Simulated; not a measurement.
## Formation energy of TaRu

```
CELL_PARAMETERS angstrom
3.17346 0.00000 0.00000
0.00000 3.17346 0.00000
0.00000 0.00000 3.17346
ATOMIC_POSITIONS crystal
Ta 0.50000 0.50000 0.50000
Ru 0.00000 0.00000 0.00000
```

The cell comes from a relaxation on PAW files under the same functional, begun from a database entry that needn't be the ground state.

Level of theory: DFT with PBE, scalar-relativistic, in the program; a Γ-centred 13×13×13 k mesh, Fermi–Dirac smearing of 0.05 eV, no spin polarisation. LAPW: all electrons, basis error target 0.5 meV/atom; PAW: frozen-core files, cutoff 420 eV.

The elements are taken as Ru hcp, Ta bcc, each relaxed on PAW files under the same functional and computed by the same method as the compound; zero-point and thermal terms are left out.

Spin–orbit coupling is left out, which matters for the heavy atoms.

Give the formation energy by each method, with the residual pressure at this cell and the LAPW gap.



| method | ΔE(formation) (eV/atom) | P at this cell (GPa) | gap (eV) |
| --- | --- | --- | --- |
| LAPW | -0.271 | 0.10 | 0.00 |
| PAW | -0.274 | 0.00 | – |

Give the LAPW value for one formula unit in kJ/mol.

-0.271 eV/atom × 2 atoms × 96.485 kJ/(mol·eV) = -52.3 kJ/mol, at zero temperature and without zero-point motion.

How does the cell move when LAPW relaxes it further?

The volume goes from 15.980 to 15.986 Å³/atom (+0.04 %).

Cost: 3 timed runs behind this (inputs of 2 atoms) needed 5.7 s to 2.5 min of wall time each, on one thread of Arm Neoverse V1. Launch command: `dft run input.yaml --threads 1 --pin off --max-ram 2048MiB --backend cpu --events-out ev --progress --plain --runs-dir out`. The hosts were shared, so the times are rough. The program was a development build.
